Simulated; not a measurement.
## What a trial cell of Se3Br relaxes into

Method: DFT PBE, scalar-relativistic, plane waves, PAW. Cutoff 420 eV, Γ-centred k mesh, Gaussian smearing, no spin polarisation in the final step.

The start puts Se3Br on the anti-ReO3 structure type (Pm-3m, No. 221), with Br in place of Re, Se in place of O, at a guessed volume.

```yaml
crystal:
  lattice:
    - [5.16735, 0.00000, 0.00000]
    - [0.00000, 5.16735, 0.00000]
    - [0.00000, 0.00000, 5.16735]
  atoms:
    - { symbol: Se, position: [0.50000, 0.00000, 0.00000] }
    - { symbol: Se, position: [0.00000, 0.50000, 0.00000] }
    - { symbol: Se, position: [0.00000, 0.00000, 0.50000] }
    - { symbol: Br, position: [0.00000, 0.00000, 0.00000] }
```

Cell and atoms relax at zero pressure; the relaxation can't lower the symmetry of the start.

Formation energies are uncorrected and refer to the elements' standard structures at the same level.

**Question.** What does it relax into?

**Answer.** It keeps Pm-3m (No. 221). The result has the ReO3 structure. Conventional cell: a = 5.283 Å. Se has 2 Br at 2.64 Å; Br is coordinated by 6 Se at 2.64 Å.

```xyz
4
Lattice="5.2833 0.0000 0.0000 0.0000 5.2833 0.0000 0.0000 0.0000 5.2833" Properties=species:S:1:pos:R:3 pbc="T T T"
Se    2.6417    0.0000    0.0000
Se    0.0000    2.6417    0.0000
Se    0.0000    0.0000    2.6417
Br    0.0000    0.0000    0.0000
```

**Question.** What are its volume, energy, density and gap?

**Answer.** The volume per atom is 36.87 Å³. The density is 3.57 g/cm³ and the energy over the elements is 1.13 eV/atom. The gap on the 10×10×10 mesh is 0 eV (a metal).

The final run used a 10×10×10 mesh on its 4-atom cell and 0.10 eV smearing. The k mesh leaves about 4 meV/atom of noise in metals. Symmetry constrained the relaxation, so the result can be a saddle point. The steps took of the order of 50 core-seconds in all.

Cost: 3 runs of about 0.77 core-minutes in all, on Intel Xeon 6975P-C (Granite Rapids) (shared hosts).